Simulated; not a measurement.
Input and command of a calculation (plane waves; scalar-relativistic PAW potentials unless the input names others):

```yaml
crystal:
  lattice:
    - [0.0, 3.172710171, 3.172710171]
    - [3.172710171, 0.0, 3.172710171]
    - [3.172710171, 3.172710171, 0.0]
  atoms:
    - { symbol: Ga, position: [0.5, 0.5, 0.5] }
    - { symbol: Ga, position: [0.25, 0.25, 0.25] }
    - { symbol: Ga, position: [0.75, 0.75, 0.75] }
    - { symbol: Ir, position: [0.0, 0.0, 0.0] }
basis:
  ecutwfc: 420
kpoints:
  mp_grid: { grid: [12, 12, 12] }
hamiltonian:
  xc: pbe
scf:
  occupations: { method: gaussian, width: 0.1 }
  convergence: { dr2_threshold: 1.0e-09 }
output:
  forces: true
  eigenvalues: true
  stress: true
```

```bash
dft run input.yaml --threads 1 --pin off --max-ram 2560MiB --backend cpu --events-out ev --progress --plain --runs-dir out
```

Abridged log:
```
Warning: output.stress: scf.convergence.dr2_threshold = 1e-9 eV is looser than the 4e-10 eV advised for a printed stress (1e-10 eV for each atom of the cell: 4). ...
Pseudopotentials: kind: paw
Pseudopotential: Ga, paw, valence charge 13, recommended cutoff 420 eV (normal)
Pseudopotential: Ir, paw, valence charge 17, recommended cutoff 420 eV (normal)
Functional definition: PBE
Crystal: 4 atoms, lattice volume = 63.874 Å³
Basis set: ecut = 420 eV, 1243 PW (Γ), exchange–correlation on 60×60×60 points (8 copies of the dense FFT grid, shifted against one another)
Bands: 34, of which v1, the nominal top of the filled ones, is band 28 counted from 1 (27 counted from 0)
Symmetry: 48 space group operations
Space group: Fm-3m (ITA 225), of the structure as read, at distance tolerance 4.0e-5 Å
k-points: 72 of 1728
Initial density: superposition of atomic densities (neutral atoms: chi_scale 0, normalization atom), corrected by the library's trained network
Initial wavefunctions: pseudopotential atomic-orbital guess
Functional: x = pbe(κ = 0.804, μ = 0.21951497), c = pbe(β = 0.06672455)
SCF iter   1: F=—  HF=-23284.264144 eV  |F-HF|=—  |Δ(HF+E_count)|=         —  Δρ=6.40e-3  dr2=3.44e-2  ethr=1.77e-3  ⟨swp⟩=5.2  Hψ=8428  notcnv=0
SCF iter   2: F=—  HF=-23284.260979 eV  |F-HF|=—  |Δ(HF+E_count)|=   3.17e-3  Δρ=3.07e-3  dr2=7.52e-3  ethr=6.14e-5  ⟨swp⟩=1.1  Hψ=3037  notcnv=0  defer=2
SCF iter   3: F=—  HF=-23284.259996 eV  |F-HF|=—  |Δ(HF+E_count)|=   9.83e-4  Δρ=6.00e-4  dr2=2.10e-4  ethr=1.34e-5  ⟨swp⟩=2.0  Hψ=2759  notcnv=0  defer=2
SCF iter   4: F=—  HF=-23284.259967 eV  |F-HF|=—  |Δ(HF+E_count)|=   2.93e-5  Δρ=2.60e-4  dr2=4.73e-5  ethr=3.75e-7  ⟨swp⟩=2.0  Hψ=3983  notcnv=0  defer=2
SCF iter   5: F=—  HF=-23284.259944 eV  |F-HF|=—  |Δ(HF+E_count)|=   2.31e-5  Δρ=7.33e-5  dr2=5.72e-6  ethr=8.45e-8  ⟨swp⟩=2.0  Hψ=3805  notcnv=0  defer=2
SCF iter   6: F=—  HF=-23284.259945 eV  |F-HF|=—  |Δ(HF+E_count)|=   1.40e-6  Δρ=1.62e-5  dr2=1.32e-7  ethr=1.02e-8  ⟨swp⟩=2.1  Hψ=3528  notcnv=0  defer=2
SCF iter   7: F=—  HF=-23284.259950 eV  |F-HF|=—  |Δ(HF+E_count)|=   5.05e-6  Δρ=6.09e-6  dr2=2.88e-8  ethr=2.36e-10  ⟨swp⟩=2.0  Hψ=3607  notcnv=0  defer=2
SCF iter   8: F=—  HF=-23284.259950 eV  |F-HF|=—  |Δ(HF+E_count)|=   2.31e-8  Δρ=3.48e-6  dr2=3.32e-9  ethr=5.15e-11  ⟨swp⟩=2.0  Hψ=4087  notcnv=0  defer=2
SCF iter   9: F=-23284.259950 eV  HF=-23284.259950 eV  |F-HF|=3.64e-11  |Δ(HF+E_count)|=   1.55e-9  Δρ=4.82e-7  dr2=1.52e-10  ethr=1.79e-12  ⟨swp⟩=7.1  Hψ=10072  notcnv=0
SCF 1 converged in 9 iterations: F = -23284.259950 eV  dr2 = 1.52e-10
SCF converged after 9 iterations
Free energy (F): -23284.259950 eV
Harris-Foulkes:  -23284.259950 eV  (|F-HF|=3.64e-11)
Internal energy: -23284.249408 eV  (E = F + TS)
E sigma→0 (E₀):  -23284.254679 eV
Entropy (-TS):   -0.010542 eV (-2.636 meV/atom)
Fermi energy:    14.445845 eV
--- Forces (eV/Å), atoms counted from 1 ---
  atom   1  Ga     0.00000000     0.00000000     0.00000000
  atom   2  Ga     0.00000000     0.00000000     0.00000000
  atom   3  Ga     0.00000000     0.00000000     0.00000000
  atom   4  Ir     0.00000000     0.00000000     0.00000000
--- Stress (GPa, compression-positive) ---
       -0.001018       0.000000       0.000000
        0.000000      -0.001018       0.000000
        0.000000       0.000000      -0.001018
  P = ⅓ Tr σ = -0.0010 GPa (-0.010 kbar)
```

Apart from outputs, empty bands and the relaxation, which only the reference makes, the input differs from a reference run on usual settings in scf.convergence.dr2_threshold: not typed → 1e-09. The reference, at the same geometry, ended its own course with pressure 0.00 GPa, largest force 0.000 eV/Å, no gap on the mesh. This run converged in 9 SCF iterations with an energy at zero smearing within 0.01 meV/atom of the reference's, pressure 0.00 GPa, largest force 0.000 eV/Å, no gap on the mesh.

It took 8.2 s on 1 thread of Arm Neoverse V2, on a shared host, peak memory 0.4 GiB.